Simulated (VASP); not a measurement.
A run of VASP 6.6.1 is set up as follows.

File POSCAR:

```
SnS2
1.0
    1.7895413988      1.0331922083      6.0811431723
   -1.7895413988      1.0331922083      6.0811431723
    0.0000000000     -2.0663844167      6.0811431723
Sn S
1 2
Direct
    0.0000016245      0.0000016245      0.0000016245
    0.4211326501      0.4211326501      0.4211326501
    0.2455323921      0.2455323921      0.2455323921
```

Contents of INCAR.step1:

```
PREC = Accurate ; ENCUT = 520
EDIFF = 1E-5 ; ISMEAR = 0
SIGMA = 0.01 ; LREAL = False
LASPH = True ; NELM = 100
ALGO = Normal ; ISIF = 2
LWAVE = True ; GGA = PE
NBANDS = 20
```

The input INCAR.step2:

```
PREC = Accurate ; ENCUT = 520
EDIFF = 1E-6 ; ISMEAR = 0
SIGMA = 0.01 ; LREAL = False
LASPH = True ; NELM = 100
ALGO = Normal ; ISIF = 2
LWAVE = False ; LCHARG = True
GGA = PE ; LHFCALC = True
HFSCREEN = 0.2079 ; PRECFOCK = Normal
LELF = True ; LVHAR = True
ISTART = 1 ; NBANDS = 20
```

Contents of KPOINTS:

```
regular mesh
0
Gamma
  4 4 4
```

Potentials or basis: VASP PAW PBE potentials, release 64 (Sn_d, S).

Command:

```bash
$ cat potpaw_PBE.64/Sn_d/POTCAR potpaw_PBE.64/S/POTCAR > POTCAR
$ cp INCAR.step1 INCAR
$ mpirun -np 1 vasp_std > vasp.out
$ cp INCAR.step2 INCAR
$ mpirun -np 1 vasp_std > vasp.out
```

(1) Predict the largest force.

(2) Predict the band gap on the k mesh.

(3) What does it give for the pressure?

## Answers

(1) 0.329 eV/Å.

(2) 1.46 eV, indirect (least direct gap 1.67 eV).

(3) -0.1 GPa.

Caveat: the k mesh is coarse (spacing up to 0.51 Å⁻¹), so the values aren't converged, least of all with exact exchange; the PAW data sets were made with another functional, which shifts forces and pressure a little; spin-orbit coupling is left out, which moves the levels of the heavy elements.

Timing: the HSE06 single point behind this (3 atoms in its input) needed 45 min of wall time on one MPI rank of Intel Xeon 6975P-C (Granite Rapids). The host was shared with other jobs, which can slow a run.
